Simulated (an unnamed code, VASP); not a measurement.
**Two plane-wave programs on BeSe**

```
Be Se
1.0
     3.51592    0.00000    0.00000
    -1.75796    3.04487    0.00000
     0.00000    0.00000    7.10159
Be Se
2 2
Direct
  0.33333 0.66667 0.25000
  0.66667 0.33333 0.75000
  0.66667 0.33333 0.25000
  0.33333 0.66667 0.75000
```

Change from the starting cell: hydrostatic strain -4.1%.

Alike in both runs: task single point; functional PBE; k mesh 12 × 12 × 4; occupations fermi-dirac, width 0.02 eV; no spin polarisation.

|  | VASP | unnamed code |
| --- | --- | --- |
| version | VASP 6.6.1 | unnamed code |
| potentials or method | VASP PAW PBE potentials, release 64 (Be, Se) | plane waves, PAW |
| plane-wave cutoff (eV) | 520 | 420 |
| valence electrons in the cell | 16 | 36 |

The unnamed code gave:

- gap on the k mesh at the Fermi level (eV): 3.28
- pressure (GPa): 10.2
- largest component of the traceless stress (GPa): 8.49

Q: What did VASP give for the same quantities?

A: gap on the k mesh at the Fermi level (eV): 3.28; pressure (GPa): 10.4; largest component of the traceless stress (GPa): 8.70.

The two sets of potentials don't hold the same shells in valence.

Caveats: this functional lacks dispersion, which binds the layers, so the pressure and a relaxed spacing across them are unreliable. A k mesh can miss the band edges.
